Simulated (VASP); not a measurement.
AlP, 4 atoms in the cell. The structure is orthorhombic, space group Imm2 (No. 44). The conventional cell has a = 3.832 Å, b = 3.862 Å, c = 5.462 Å, α = 90.00°, β = 90.00°, γ = 90.00°. Al (site symmetry mm2) is surrounded by 4 P at 2.36 Å. P (site symmetry mm2) is surrounded by 4 Al at 2.36 Å. The cell was built by a generator and isn't the measured one.

- Program: VASP 6.6.1
- Task: electrostatic potential
- Functional: LDA
- Potentials or basis: VASP PAW LDA potentials, release 64 (Al, P)
- Cutoff: 520 eV
- k mesh: 6 × 5 × 6
- Occupations: gaussian, width 0.02 eV
- Spin: no spin polarisation
- Further INCAR settings: ALGO = Normal; EDIFF = 1e-06

Potentials or basis: VASP PAW LDA potentials, release 64 (Al, P).

Launch:

```console
$ cat potpaw_LDA.64/Al/POTCAR potpaw_LDA.64/P/POTCAR > POTCAR
$ mpirun -np 1 vasp_std > vasp.out
```

Hardware: 1 thread of Intel(R) Xeon(R) 6975P-C (Granite Rapids) (shared host).

**Question.** Estimate the wall time of this run.

**Answer.** It took 15 s on 1 thread of Intel(R) Xeon(R) 6975P-C (Granite Rapids) (shared host), peak memory 0.17 GiB. Counts: scf iterations 11, k points 48.
